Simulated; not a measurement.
A free-standing 2H monolayer of SiS₂, relaxed with r2SCAN: 5 runs, each a construction of maximally localised Wannier functions. The sheet's in-plane cell has a = 3.230 Å, b = 3.230 Å (γ = 120.0°), and its outermost atoms lie 2.89 Å apart along the normal. Si is surrounded by 6 S at 2.36 Å; S is surrounded by 3 Si at 2.36 Å. Values at 0 K without nuclear motion; no magnetic order is allowed, and the phase may be a hypothetical one.

```xyz
3
Lattice="3.2303 0.0000 0.0000 -1.6152 2.7975 0.0000 0.0000 0.0000 29.3694" Properties=species:S:1:pos:R:3 pbc="T T F"
Si    0.0000    1.8650    9.0000
S     1.6152    0.9325   10.4474
S     1.6152    0.9325    7.5526
```
The sheet repeats along a and b alone.

Windows count from the top of the filled bands; a dash means that no such window was set (without an outer window there is no disentanglement). Rows marked drawn have settings drawn at random (some not listed).

| functional | SCF mesh | trial orbitals | functions | mesh | window (eV) | frozen (eV) | settings | Ω total (Å²) | Ω invariant (Å²) | largest spread (Å²) | least projectability | interpolation miss of the model's filled bands (eV, to the nearest computed level) |
| --- | --- | --- | --- | --- | --- | --- | --- | --- | --- | --- | --- | --- |
| PBE | 9×9×1 | S s, S p | 8 | 6×6×1 | – | – | chosen | 10.76 | 9.57 | 1.38 | 0.66 | 0.101 |
| PBE | 9×9×1 | S s, S p | 8 | 12×12×1 | – | – | chosen | 11.47 | 10.34 | 1.49 | 0.65 | 0.007 |
| r2SCAN | 9×9×1 | S s, S p | 8 | 6×6×1 | – | – | chosen | 10.51 | 9.34 | 1.35 | 0.67 | 0.095 |
| PBE+SOC | 9×9×1 | S s, S p | 16 | 6×6×1 | – | – | chosen | 21.52 | 19.14 | 1.38 | 0.65 | – |
| PBE | 9×9×1 | S p, S s | 8 | 6×6×1 | – | – | drawn | 10.76 | 9.57 | 1.38 | 0.66 | 0.101 |

For S s, S p with PBE the spread goes 10.76 Å² (6×6×1), 11.47 Å² (12×12×1).

Only the levels marked +SOC include spin-orbit coupling.

Run times: 5 timed runs behind this (inputs of 3 atoms) took 3.4 to 8.3 s of wall time each (median 5.1 s), on one NVIDIA H100 GPU, with 2 threads of AMD EPYC 7R13 (Zen 3). The hosts were shared, so the times are rough. The program was a development build.
